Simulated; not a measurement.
All numbers below come from DFT PBE, scalar-relativistic, plane waves, PAW. All cells share a 420 eV cutoff and Γ-centred k meshes spaced at most about 0.3 Å⁻¹ (about 0.25 or finer for metals, 2π included). No spin polarisation.

Each guess is relaxed in cell and atoms at zero pressure, on a coarse mesh first where it starts far from rest and then on a converged one. The steps can't lower the symmetry of the start, but it can rise. Energies are static (0 K, no zero-point motion).

Two unrelaxed guesses for TaAl₂N₃:

A.

```yaml
crystal:
  lattice:
    - [3.13899, 0.00000, 0.00000]
    - [-1.56949, 2.71844, 0.00000]
    - [0.00000, 0.00000, 9.24067]
  atoms:
    - { symbol: Ta, position: [0.33333, 0.66667, 0.50000] }
    - { symbol: Al, position: [0.33333, 0.66667, 0.16667] }
    - { symbol: Al, position: [0.33333, 0.66667, 0.83333] }
    - { symbol: N, position: [0.00000, 0.00000, 0.00000] }
    - { symbol: N, position: [0.00000, 0.00000, 0.33333] }
    - { symbol: N, position: [0.00000, 0.00000, 0.66667] }
```

B.

```yaml
crystal:
  lattice:
    - [5.43688, 0.00000, 0.00000]
    - [-2.71844, 4.70848, 0.00000]
    - [0.00000, 0.00000, 3.08022]
  atoms:
    - { symbol: Ta, position: [0.00000, 0.00000, 0.50000] }
    - { symbol: Al, position: [0.33333, 0.66667, 0.50000] }
    - { symbol: Al, position: [0.66667, 0.33333, 0.50000] }
    - { symbol: N, position: [0.33333, 0.33333, 0.00000] }
    - { symbol: N, position: [0.00000, 0.66667, 0.00000] }
    - { symbol: N, position: [0.66667, 0.00000, 0.00000] }
```

Task: Do they relax into the same structure? If not, which is lower?

Result: No. A ends lower, by 167 meV/atom. A: P-6m2 at 13.1 Å³/atom → P-6m2 at 9.7 Å³/atom; B: P-62m at 13.1 Å³/atom → P-62m at 9.9 Å³/atom. Counting N atoms around Al and Ta (those within 1.25 times the shortest such distance or 1.15 times the sum of covalent radii), the end of A and the end of B both have Ta 6, Al 6. End of A. Conventional cell: a = 2.892 Å, c = 8.064 Å. Ta has 6 N at 2.22 Å, 2 Al at 2.74 Å and 6 Ta at 2.89 Å; around Al lie 6 N at 2.10–2.11 Å, 1 Al at 2.59 Å and 1 Ta at 2.74 Å; N on a site of symmetry -6m2 has 6 Al at 2.11 Å; 1 more site not described. End of B. Conventional cell: a = 5.003 Å, c = 2.728 Å. Ta has 6 N at 2.17 Å, 2 Ta at 2.73 Å and 6 Al at 2.89 Å; around Al lie 6 N at 2.15 Å, 5 Al at 2.73–2.89 Å and 3 Ta at 2.89 Å; N is surrounded by 4 Al at 2.15 Å and 2 Ta at 2.17 Å.

Cells without such a test can be saddle points. Shaken at random and relaxed again, the end of A falls into a cell with space group R3m (No. 160), 0.40 eV/atom lower and the lowest form computed, so it is a saddle point or a shallow minimum. These runs have no spin–orbit coupling, which can matter for Ta. Some structure types and database cells were kept out of the candidates from the start, so a known form may be missing.
